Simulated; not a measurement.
## Sc started on a Ga site in wurtzite GaN, 96 atoms, charge 0

All numbers come from an electronic-structure code (PAW, plane waves, no spin–orbit coupling) at the single k point (¼, ¼, ¼) without its symmetry partners. The atoms were relaxed with PBEsol in a fixed cell; other functionals are single points on those atoms unless said otherwise. The valence top and gap of the host come from its small cell on a dense mesh, with the band extrema sought between the mesh points, lined up by the mean potential, PBEsol gap 1.87 eV, HSE06 gap 3.19 eV.

Relaxed structure:

```
Ga N Sc
1.0
     9.54824    0.00000    0.00000
     0.00000   11.02535    0.00000
     0.00000    0.00000   10.37124
Ga N Sc
47 48 1
Direct
  0.16612 0.08256 0.24956
  0.16620 0.08278 0.74964
  0.99990 0.33310 0.24969
  0.99993 0.33286 0.74963
  0.49988 0.08277 0.24969
  0.49990 0.08287 0.74928
  0.33071 0.33149 0.24783
  0.33274 0.33252 0.75164
  0.16655 0.58299 0.24962
  0.16662 0.58298 0.74936
  0.99991 0.83264 0.24942
  0.99990 0.83263 0.74979
  0.83369 0.08262 0.24959
  0.83363 0.08279 0.74964
  0.66909 0.33149 0.24781
  0.66714 0.33250 0.75172
  0.49991 0.58586 0.24780
  0.49993 0.58370 0.75160
  0.33285 0.83348 0.24955
  0.33316 0.83332 0.74962
  0.83325 0.58301 0.24966
  0.83322 0.58300 0.74937
  0.66696 0.83352 0.24957
  0.66667 0.83336 0.74964
  0.99998 0.16644 0.49931
  0.99999 0.16635 0.99965
  0.33103 0.16397 0.49943
  0.33317 0.16546 0.99947
  0.16477 0.41579 0.49961
  0.16610 0.41652 0.99945
  0.99992 0.66574 0.49952
  0.99998 0.66613 0.99957
  0.66883 0.16397 0.49943
  0.66677 0.16543 0.99949
  0.49998 0.41631 0.00060
  0.33232 0.66928 0.49943
  0.33265 0.66682 0.99947
  0.16530 0.91602 0.49983
  0.16640 0.91625 0.99948
  0.83501 0.41575 0.49967
  0.83386 0.41652 0.99948
  0.66756 0.66939 0.49948
  0.66732 0.66682 0.99950
  0.49994 0.91657 0.49935
  0.49996 0.91627 0.99960
  0.83465 0.91611 0.49980
  0.83355 0.91626 0.99950
  0.99996 0.16652 0.18786
  0.99997 0.16638 0.68766
  0.33310 0.16499 0.18724
  0.33298 0.16610 0.68803
  0.16579 0.41677 0.18714
  0.16676 0.41618 0.68814
  0.99996 0.66610 0.18785
  0.99996 0.66611 0.68772
  0.66678 0.16499 0.18723
  0.66693 0.16609 0.68805
  0.49996 0.41641 0.19078
  0.50004 0.41631 0.69485
  0.33218 0.66709 0.18721
  0.33334 0.66660 0.68803
  0.16620 0.91621 0.18756
  0.16628 0.91615 0.68803
  0.83413 0.41682 0.18719
  0.83319 0.41620 0.68820
  0.66775 0.66712 0.18726
  0.66659 0.66664 0.68807
  0.49995 0.91614 0.18789
  0.49996 0.91625 0.68764
  0.83371 0.91625 0.18759
  0.83365 0.91616 0.68802
  0.16488 0.08133 0.43765
  0.16620 0.08278 0.93773
  0.99983 0.33293 0.43775
  0.99990 0.33282 0.93762
  0.49983 0.08319 0.43805
  0.49987 0.08274 0.93745
  0.32414 0.32777 0.43455
  0.33283 0.33257 0.93983
  0.16693 0.58285 0.43807
  0.16648 0.58299 0.93748
  0.99989 0.83179 0.43767
  0.99987 0.83266 0.93789
  0.83490 0.08149 0.43768
  0.83357 0.08277 0.93772
  0.67585 0.32762 0.43454
  0.66696 0.33256 0.93987
  0.49992 0.59329 0.43456
  0.49989 0.58352 0.93983
  0.33211 0.83507 0.43773
  0.33313 0.83328 0.93771
  0.83269 0.58287 0.43814
  0.83329 0.58299 0.93750
  0.66769 0.83520 0.43773
  0.66663 0.83330 0.93774
  0.50004 0.41658 0.49587
```

Chemical potentials μ are those of reference phases of the elements at zero temperature by the same functional (the usual solids, diamond for C, grey Sn, and the molecules H2, N2, O2, F2, Cl2, Br2 and S8).

| functional | E(defect) − E(host) − Σ nμ + q·E_VBM (eV) | monopole (eV) | alignment (eV) | formation energy at E_F = VBM (eV) | moment (μB) | wall time, shared host |
| --- | --- | --- | --- | --- | --- | --- |
| PBEsol | -1.82 | 0.00 | 0.00 | -1.82 | 0 (no spin) | 10 s on NVIDIA H100 (relaxation) |

(1) Estimate the formation energy and moment that HSE06 gives on these atoms.

HSE06 one-electron levels near the gap (the ten most localised at most), from the host's valence top:

| level (eV) | spin | filling | atoms sharing it | element of the atom with most weight |
| --- | --- | --- | --- | --- |
| -0.25 | both | 2.00 | 62.6 | spread |
| -0.16 | both | 2.00 | 61.6 | spread |

All elements are taken at their own reference at once; growth conditions shift these energies, within the limits that competing phases set.

One k point and a cell of this size can leave errors of several tenths of an eV in such numbers.

## Answers

(1) -2.00 eV at E_F = VBM, moment 0 (no spin).

Replacing Ga with Sc is energetically favourable relative to the elemental metals, at -1.82 eV in PBEsol and -2.00 eV in HSE06. The main reason is probably the stronger, more ionic Sc–N bond: Sc is more electropositive than Ga and gives up its three valence electrons more readily. This gain outweighs the strain of fitting a larger cation into the tetrahedral site, where the relaxed coordinates show the surrounding N atoms pushed outward.

Sc and Ga are both trivalent here, so the substitution supplies neither an extra electron nor a hole. The listed levels are filled and spread over much of the cell, as expected for host-like N 2p valence states rather than a Sc-centred trap. This fits a formal d⁰ Sc ion whose empty 3d states lie at higher energy.

The negative formation energy does not establish high solubility, because rocksalt ScN, which offers Sc its preferred octahedral coordination, is the natural competing phase and would lower the available Sc chemical potential.
